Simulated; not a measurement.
Single point with PBE, no spin polarisation. Cutoff 420 eV, PAW datasets, 7×7×3 Γ-centred k mesh, methfessel-paxton filling (width 0.0245 eV).

Computed maps in the lattice plane spanned by a (left to right, 3.66 Å, 11 points from zero) and b (bottom to top, 3.66 Å, 11 points from zero), 90° apart, at height 0.000 along c. The fields are smooth PAW ones with compensation charges, not the true ones near nuclei.

Valence density. Digits on a logarithmic scale: 0 up to 0.03 e/Å³, each further digit a factor of 1.6, 9 from 1.3 e/Å³ up:
```
99865445689
98665555668
66666776666
55568998655
44579999754
44579999754
55568998655
66666776666
98665555668
99865445689
99965445699
```

ELF. Ten even steps from '0' (0.01) to '9' (0.70):
```
01455335541
34576556754
55775445775
45654114565
23541001453
23541001453
45654114565
55775445775
34576556754
01455335541
90354224530
```

Q: The cell is ZrGeSe. Which atoms lie within 0.2 Å of this plane, and where (fractions of a and b)?

A: Ge at (0.00, 0.00), Ge at (0.50, 0.50). The whole cell:
```
Ge Se Zr
1.0
     3.66306    0.00000    0.00000
     0.00000    3.66306    0.00000
     0.00000    0.00000    8.45011
Ge Se Zr
2 2 2
Direct
  0.00000 0.00000 0.00000
  0.50000 0.50000 0.00000
  0.50000 0.00000 0.62190
  0.00000 0.50000 0.37810
  0.50000 0.00000 0.25740
  0.00000 0.50000 0.74260
```

Origin: a known structure type with other elements, at an estimated volume, so it need not be a known compound.

Time and hardware: the run behind this (6 atoms in its input) took 61 s of wall time on one thread (processor not recorded). The program was a development build.
